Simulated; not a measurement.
CdTe in the wurtzite structure, relaxed with r2SCAN: 10 runs, each a construction of maximally localised Wannier functions. It is hexagonal, P6_3mc (No. 186); a = 4.634 Å, c = 7.596 Å in the conventional setting, 35.32 Å³ an atom. Around Cd lie 4 Te at 2.84 Å; around Te lie 4 Cd at 2.84 Å. No spin polarisation and no zero-point or thermal motion; the cell was built from a prototype and may be hypothetical.

```xyz
4
Lattice="4.6341 0.0000 0.0000 -2.3171 4.0133 0.0000 0.0000 0.0000 7.5963" Properties=species:S:1:pos:R:3 pbc="T T T"
Cd    0.0000    2.6755    0.0020
Cd    2.3171    1.3378    3.8002
Te    0.0000    2.6755    2.8466
Te    2.3171    1.3378    6.6448
```

Windows count from the top of the filled bands; a dash means that no such window was set (without an outer window there is no disentanglement). Rows marked drawn have settings drawn at random (some not listed).

```json
{"functional": "PBE", "SCF mesh": "6×6×4", "trial orbitals": "Te s, Te p", "functions": "8", "mesh": "6×6×2", "window (eV)": "–", "frozen (eV)": "–", "settings": "chosen", "Ω total (Å²)": "21.87", "Ω invariant (Å²)": "20.78", "largest spread (Å²)": "2.74", "least projectability": "0.77", "interpolation miss of the model's filled bands (eV, to the nearest computed level)": "0.291"}
{"functional": "PBE", "SCF mesh": "6×6×4", "trial orbitals": "Te s, Te p", "functions": "8", "mesh": "6×6×4", "window (eV)": "–", "frozen (eV)": "–", "settings": "chosen", "Ω total (Å²)": "22.82", "Ω invariant (Å²)": "21.91", "largest spread (Å²)": "2.93", "least projectability": "0.77", "interpolation miss of the model's filled bands (eV, to the nearest computed level)": "0.125"}
{"functional": "PBE", "SCF mesh": "6×6×4", "trial orbitals": "Te p", "functions": "6", "mesh": "6×6×2", "window (eV)": "–", "frozen (eV)": "–", "settings": "chosen", "Ω total (Å²)": "21.45", "Ω invariant (Å²)": "20.59", "largest spread (Å²)": "3.65", "least projectability": "0.74", "interpolation miss of the model's filled bands (eV, to the nearest computed level)": "0.289"}
{"functional": "PBE", "SCF mesh": "6×6×4", "trial orbitals": "Cd d, Te p", "functions": "16", "mesh": "6×6×2", "window (eV)": "–", "frozen (eV)": "–", "settings": "drawn", "Ω total (Å²)": "26.84", "Ω invariant (Å²)": "25.27", "largest spread (Å²)": "3.27", "least projectability": "0.75", "interpolation miss of the model's filled bands (eV, to the nearest computed level)": "0.291"}
{"functional": "PBE", "SCF mesh": "6×6×4", "trial orbitals": "Cd d", "functions": "10", "mesh": "6×6×2", "window (eV)": "–", "frozen (eV)": "–", "settings": "chosen", "Ω total (Å²)": "9.74", "Ω invariant (Å²)": "9.62", "largest spread (Å²)": "1.24", "least projectability": "0.79", "interpolation miss of the model's filled bands (eV, to the nearest computed level)": "0.014"}
{"functional": "r2SCAN", "SCF mesh": "6×6×4", "trial orbitals": "Te s, Te p", "functions": "8", "mesh": "6×6×2", "window (eV)": "–", "frozen (eV)": "–", "settings": "chosen", "Ω total (Å²)": "21.42", "Ω invariant (Å²)": "20.37", "largest spread (Å²)": "2.69", "least projectability": "0.76", "interpolation miss of the model's filled bands (eV, to the nearest computed level)": "0.251"}
{"functional": "r2SCAN", "SCF mesh": "6×6×4", "trial orbitals": "Cd d, Te p", "functions": "16", "mesh": "6×6×2", "window (eV)": "–", "frozen (eV)": "–", "settings": "chosen", "Ω total (Å²)": "26.23", "Ω invariant (Å²)": "24.77", "largest spread (Å²)": "3.15", "least projectability": "0.76", "interpolation miss of the model's filled bands (eV, to the nearest computed level)": "0.251"}
{"functional": "r2SCAN", "SCF mesh": "6×6×4", "trial orbitals": "Cd d", "functions": "10", "mesh": "6×6×2", "window (eV)": "–", "frozen (eV)": "–", "settings": "chosen", "Ω total (Å²)": "9.86", "Ω invariant (Å²)": "9.73", "largest spread (Å²)": "1.26", "least projectability": "0.77", "interpolation miss of the model's filled bands (eV, to the nearest computed level)": "0.015"}
{"functional": "HSE06", "SCF mesh": "6×6×2", "trial orbitals": "Te s, Te p", "functions": "8", "mesh": "6×6×2", "window (eV)": "–", "frozen (eV)": "–", "settings": "chosen", "Ω total (Å²)": "21.57", "Ω invariant (Å²)": "20.62", "largest spread (Å²)": "2.70", "least projectability": "0.71", "interpolation miss of the model's filled bands (eV, to the nearest computed level)": "–"}
{"functional": "PBE", "SCF mesh": "6×6×4", "trial orbitals": "Te s, Te p (loose tolerance)", "functions": "8", "mesh": "6×6×2", "window (eV)": "–", "frozen (eV)": "–", "settings": "drawn", "Ω total (Å²)": "21.87", "Ω invariant (Å²)": "20.78", "largest spread (Å²)": "2.74", "least projectability": "0.77", "interpolation miss of the model's filled bands (eV, to the nearest computed level)": "0.291"}
```

For Te s, Te p with PBE the spread goes 21.87 Å² (6×6×2), 22.82 Å² (6×6×4): finite differences on a coarse mesh understate it.

Spin-orbit coupling is left out, which matters wherever the heavy atoms make up the band edges.

Timing: 10 timed runs behind this (inputs of 4 atoms) took 22 s to 7.2 min of wall time each (median 24 s), on 4 threads of Arm Neoverse N1. Launch command: `dft run input.yaml --threads 4 --pin off --max-ram 3686MiB --backend cpu --events-out ev --progress --plain --runs-dir out`. The hosts were shared, and the program was a development build.
